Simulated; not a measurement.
Steps from a short run of molecular dynamics on a 1×1×1 supercell (4 atoms) of CdHgTe2 (ordering on zincblende), relaxed with r2SCAN; forces from PBEsol, 4×4×4 mesh, Fermi-Dirac smearing of 0.069 eV, Langevin thermostat and barostat (NPT), set at 800 K. Spin polarisation is off, nuclei are classical, and the run is far too short for thermal averages. The structure comes from a prototype and may be hypothetical.

Question: At 12 fs the positions in Å are
```
cell (Å): 2.322 1.341 7.567; -2.322 1.341 7.567; 0.000 -2.682 7.567
Cd   2.324   1.395   7.600
Hg   0.007  -0.021  11.360
Te  -0.011  -0.009   8.495
Te  -0.017  -0.030  19.852
```
What are the forces, and how far does the free energy (smearing included) lie above that of step 0, with the atoms on their sites?

Answer: 3.5 meV an atom; forces in eV/Å:
```
cell (Å), as above: 2.322 1.341 7.567; -2.322 1.341 7.567; 0.000 -2.682 7.567
Cd  -0.042  -0.286  -0.189
Hg  -0.070  -0.033  -0.065
Te   0.035   0.277   0.095
Te   0.077   0.042   0.158
```

Question: At 18 fs the positions in Å are
```
cell (Å): 2.323 1.341 7.569; -2.323 1.341 7.569; 0.000 -2.683 7.569
Cd   2.322   1.420   7.613
Hg   0.006  -0.036  11.371
Te  -0.014  -0.019   8.493
Te  -0.029  -0.041  19.861
```
What are the forces, and how far does the free energy (smearing included) lie above that of step 0, with the atoms on their sites?

Answer: 7.7 meV an atom; forces in eV/Å:
```
cell (Å), as above: 2.323 1.341 7.569; -2.323 1.341 7.569; 0.000 -2.683 7.569
Cd  -0.040  -0.464  -0.245
Hg  -0.107  -0.018  -0.094
Te   0.028   0.456   0.169
Te   0.120   0.027   0.170
```

Question: At 36 fs the positions in Å are
```
cell (Å): 2.321 1.340 7.561; -2.321 1.340 7.561; 0.000 -2.680 7.561
Cd   2.292   1.494   7.621
Hg   0.000  -0.078  11.365
Te  -0.017  -0.016   8.490
Te  -0.061  -0.065  19.852
```
What are the forces, and how far does the free energy (smearing included) lie above that of step 0, with the atoms on their sites?

Answer: 21.8 meV an atom; forces in eV/Å:
```
cell (Å), as above: 2.321 1.340 7.561; -2.321 1.340 7.561; 0.000 -2.680 7.561
Cd   0.025  -0.938  -0.374
Hg  -0.203   0.038  -0.092
Te  -0.055   0.922   0.272
Te   0.232  -0.021   0.194
```

Question: At 60 fs the positions in Å are
```
cell (Å): 2.302 1.329 7.502; -2.302 1.329 7.502; 0.000 -2.659 7.502
Cd   2.248   1.489   7.588
Hg  -0.009  -0.146  11.273
Te  -0.008   0.054   8.440
Te  -0.104  -0.112  19.701
```
What are the forces, and how far does the free energy (smearing included) lie above that of step 0, with the atoms on their sites?

Answer: 15.6 meV an atom; forces in eV/Å:
```
cell (Å), as above: 2.302 1.329 7.502; -2.302 1.329 7.502; 0.000 -2.659 7.502
Cd   0.159  -0.573  -0.410
Hg  -0.381   0.123  -0.068
Te  -0.219   0.513   0.168
Te   0.441  -0.064   0.311
```

Question: At 102 fs the positions in Å are
```
cell (Å): 2.279 1.316 7.426; -2.279 1.316 7.426; 0.000 -2.632 7.426
Cd   2.200   1.416   7.576
Hg  -0.072  -0.187  11.157
Te   0.023   0.153   8.421
Te  -0.062  -0.252  19.507
```
What are the forces, and how far does the free energy (smearing included) lie above that of step 0, with the atoms on their sites?

Answer: 34.9 meV an atom; forces in eV/Å:
```
cell (Å), as above: 2.279 1.316 7.426; -2.279 1.316 7.426; 0.000 -2.632 7.426
Cd   0.652   0.327  -0.611
Hg   0.002  -0.434   0.204
Te  -0.675  -0.478  -0.152
Te   0.022   0.584   0.559
```

Question: At 108 fs the positions in Å are
```
cell (Å): 2.280 1.316 7.427; -2.280 1.316 7.427; 0.000 -2.632 7.427
Cd   2.194   1.412   7.591
Hg  -0.083  -0.186  11.154
Te   0.013   0.149   8.428
Te  -0.063  -0.267  19.508
```
What are the forces, and how far does the free energy (smearing included) lie above that of step 0, with the atoms on their sites?

Answer: 39.2 meV an atom; forces in eV/Å:
```
cell (Å), as above: 2.280 1.316 7.427; -2.280 1.316 7.427; 0.000 -2.632 7.427
Cd   0.637   0.317  -0.651
Hg   0.025  -0.517   0.253
Te  -0.652  -0.474  -0.207
Te  -0.010   0.673   0.606
```

Cost: the PBEsol dynamics run behind this (4 atoms in its input) needed 2.9 min of wall time on 4 threads of Arm Neoverse V1, with a peak memory of 0.69 GiB. Launch command: `dft run input.yaml --threads 4 --pin off --max-ram 3686MiB --backend cpu --events-out ev --progress --plain --runs-dir out`. The host was shared, and the program was a development build.
